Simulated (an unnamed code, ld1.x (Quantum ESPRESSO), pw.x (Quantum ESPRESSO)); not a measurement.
From atom to crystal: ultrasoft potential for Pd (Z = 46)

ld1.x (Quantum ESPRESSO) 7.5 input, shortened:

```
&input
   title='Pd', zed=46., rel=1, dft='PW', iswitch=3,
   config='[Kr] 4d9.5 5s0 5p0'
 /
 &inputp
   pseudotype=3, tm=.true., lloc=-1, rcloc=2.35,
   nlcc=.true., new_core_ps=.true., rcore=2.20,
   which_augfun='PSQ', rmatch_augfun=1.85
 /
6
5S  1  0   0.00   0.00  1.95  2.45  0.0
5S  1  0   0.00   1.00  1.95  2.45  0.0
5P  2  1   0.00   0.00  2.25  2.90  0.0
5P  2  1   0.00   0.70  2.25  2.90  0.0
4D  3  2   9.50   0.00  1.80  2.10  0.0
4D  3  2   0.00   0.85  1.80  2.10  0.0
 &test
   configts(1)='4d9.5 5s0 5p0'
 /
```

Atomic tests: cutoffs needed: 25 Ry and 40 Ry (the cutoffs (Ry, on a coarse ladder) from which the occupation-weighted sum of valence levels, in a spherical-Bessel basis at the reference potential, stays within 10 and 1 mRy of its value at 400 Ry); ghost test: no extra level below or beside the all-electron valence levels (s, p, d, f tested) (spherical-Bessel basis up to 400 Ry, 20 bohr box); configuration tests: 1 of 9 tests not solved or not reliable.

Crystal test: diamond Pd in pw.x 7.5, no spin, 8³ k-points, Fermi–Dirac smearing 0.01 Ry, cutoffs 50/400 Ry. The reference is all-electron LAPW (unnamed code) with the same functional, mesh and smearing; V0 and B0 come from Birch–Murnaghan fits to the pressures at five volumes. Errors are pseudo minus all-electron; Δ is the rms difference of the E(V) curves that follow from these fits, minima aligned, over ±6 % about the mean V0. Mesh and smearing are coarse, so the numbers serve the comparison and aren't converged zero-temperature values; the lattice is a test structure that the element need not adopt.

All-electron: a0 = 5.621 Å (V0 = 22.19 Å³/atom), B0 = 96.8 GPa.

Q: How far does the potential miss the all-electron equation of state?

A: mean pressure error (GPa): +1.09; a0 (Å): 5.641; a0 error (%): +0.37; B0 error (%): -1.2; Δ (meV/atom): 5.2. The largest radius (2.90 bohr) exceeds half the bond length (2.30 bohr), so the spheres overlap, which is one possible source of error among others. Atomic configuration tests: 1 of 9 tests not solved or not reliable.

```csv
V (Å³/atom),P all-electron (GPa),P pseudo (GPa)
21.086,5.70,7.01
21.641,2.62,3.83
22.196,-0.01,1.06
22.751,-2.24,-1.28
23.306,-4.14,-3.27
```

Q: At the middle volume, how do free energy and pressure move when the wave cutoff is lowered (ecutrho held at 400 Ry)?

A:

```json
{"cutoff (Ry)": "22", "shift of F (meV/atom)": "+318.3", "shift of P (GPa)": "-9.73"}
{"cutoff (Ry)": "30", "shift of F (meV/atom)": "+63.8", "shift of P (GPa)": "-0.55"}
{"cutoff (Ry)": "40", "shift of F (meV/atom)": "+3.8", "shift of P (GPa)": "-0.17"}
```

The run at the middle volume (29 k-points, 30 iterations) took about 62 s on one core of a shared host (Neoverse-V1, 64 threads, 251 GiB, load 28).
